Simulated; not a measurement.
Not every guess gives a structure. This one for RuF₃ was tried:

The cell of RuF₃ is invented: random cell by space group and Wyckoff sites (Pm-3m, No. 221). Its size is a rough estimate.

```
CELL_PARAMETERS angstrom
4.83563 0.00000 0.00000
0.00000 4.83563 0.00000
0.00000 0.00000 4.83563
ATOMIC_POSITIONS crystal
Ru 0.00000 0.00000 0.00000
Ru 0.50000 0.50000 0.50000
F 0.26686 0.00000 0.00000
F 0.73314 0.00000 0.00000
F 0.00000 0.26686 0.00000
F 0.00000 0.73314 0.00000
F 0.00000 0.00000 0.26686
F 0.00000 0.00000 0.73314
```

Theory: DFT PBE, scalar-relativistic, plane waves, PAW.

Input of a coarse relaxation:

```yaml
crystal:
  lattice:
    - [4.83562983, 0.0, 0.0]
    - [0.0, 4.83562983, 0.0]
    - [0.0, 0.0, 4.83562983]
  atoms:
    - { symbol: Ru, position: [0.0, 0.0, 0.0], spin: 1.0 }
    - { symbol: Ru, position: [0.5, 0.5, 0.5], spin: 1.0 }
    - { symbol: F, position: [0.26685827, 0.0, 0.0] }
    - { symbol: F, position: [0.73314173, 0.0, 0.0] }
    - { symbol: F, position: [0.0, 0.26685827, 0.0] }
    - { symbol: F, position: [0.0, 0.73314173, 0.0] }
    - { symbol: F, position: [0.0, 0.0, 0.26685827] }
    - { symbol: F, position: [0.0, 0.0, 0.73314173] }
basis:
  ecutwfc: 420
kpoints:
  mp_grid: { grid: [4, 4, 4] }
hamiltonian:
  xc: pbe
scf:
  occupations: { method: gaussian, width: 0.1 }
  lower_state_search: "off"
output:
  forces: true
  stress: true
  eigenvalues: true
  populations: true
magnetization:
  spin_polarized: true
relax:
  adjacent_minimum: "off"
  f_tol: 0.04
  max_steps: 70
  cell: { stress_tol: 0.4 }
```

```bash
dft run input.yaml --threads 1 --pin off --max-ram 2560MiB --backend cpu --events-out ev --progress --plain --runs-dir out
```

Last lines of the log:

```
SCF iter  23: F=—  HF=-16506.431246 eV  |F-HF|=—  |Δ(HF+E_count)|=   8.96e-5  Δρ=4.28e-4 (↑2.62e-4 ↓4.28e-4)  dr2=6.20e-4  dr2_m=7.16e-5  M=2.161 μB ∫|m|=3.272 μB  β_m=0.53  ethr=1.41e-6  ⟨swp⟩=2.1  Hψ=1117  notcnv=0  defer=41
SCF iter  24: F=—  HF=-16506.431308 eV  |F-HF|=—  |Δ(HF+E_count)|=   6.17e-5  Δρ=1.91e-4 (↑1.08e-4 ↓1.91e-4)  dr2=1.38e-4  dr2_m=1.33e-5  M=2.164 μB ∫|m|=3.280 μB  β_m=0.76  ethr=8.38e-7  ⟨swp⟩=1.4  Hψ=904  notcnv=0  defer=41
SCF iter  25: F=—  HF=-16506.431316 eV  |F-HF|=—  |Δ(HF+E_count)|=   8.33e-6  Δρ=6.65e-5 (↑3.72e-5 ↓6.65e-5)  dr2=1.76e-5  dr2_m=1.16e-6  M=2.166 μB ∫|m|=3.283 μB  β_m=0.65  ethr=1.87e-7  ⟨swp⟩=1.5  Hψ=887  notcnv=0  defer=41
SCF iter  26: F=—  HF=-16506.430948 eV  |F-HF|=—  |Δ(HF+E_count)|=   3.68e-4  Δρ=2.74e-5 (↑1.85e-5 ↓2.74e-5)  dr2=3.77e-6  dr2_m=1.90e-7  M=2.166 μB ∫|m|=3.284 μB  β_m=0.81  ethr=2.38e-8  ⟨swp⟩=2.0  Hψ=1187  notcnv=0  defer=41
SCF iter  27: F=-16506.430948 eV  HF=-16506.430948 eV  |F-HF|=3.68e-8  |Δ(HF+E_count)|=   8.25e-9  Δρ=3.42e-6 (↑3.19e-6 ↓3.42e-6)  dr2=7.09e-8  dr2_m=2.51e-9  M=2.166 μB ∫|m|=3.285 μB  β_m=0.85  ethr=1.35e-10  ⟨swp⟩=13.4  Hψ=4760  notcnv=0
SCF iter  28: F=-16506.430948 eV  HF=-16506.430948 eV  |F-HF|=8.23e-8  |Δ(HF+E_count)|=   2.55e-8  Δρ=4.93e-6 (↑1.45e-6 ↓4.93e-6)  dr2=9.10e-8  dr2_m=4.56e-9  M=2.167 μB ∫|m|=3.285 μB  β_m=0.67  ethr=9.58e-11  ⟨swp⟩=2.2  Hψ=2741  notcnv=0
SCF iter  29: F=-16506.430948 eV  HF=-16506.430948 eV  |F-HF|=1.46e-9  |Δ(HF+E_count)|=   3.21e-9  Δρ=8.18e-7 (↑2.44e-7 ↓8.18e-7)  dr2=2.01e-9  dr2_m=1.71e-10  M=2.167 μB ∫|m|=3.285 μB  ethr=9.58e-11  ⟨swp⟩=2.1  Hψ=2300  notcnv=0
Error: refused after 29 iterations: one_centre_occupation = 2.05e0 (threshold 2.00e0); read on the Ru atom at site 0 (counted from 0), in its partial waves of l = 1. The loop had accepted its state. The figure is how many electrons the atom's PAW partial-wave expansion lays in one spin orbital insid
```

Problem. Why is there no result?

Solution. The SCF loop converged, but the program refused the state. The PAW expansion on Ru put 2.05 electrons into one spin orbital, where the Pauli principle allows one. The run has most likely filled a ghost state of the dataset, or the PAW spheres overlap too strongly; at the start of this run the shortest distance is 1.29 Å. No property of the compound can be read from it.

The run took 36 s on 1 thread of Arm Neoverse N1 (shared host), peak memory 0.39 GiB.
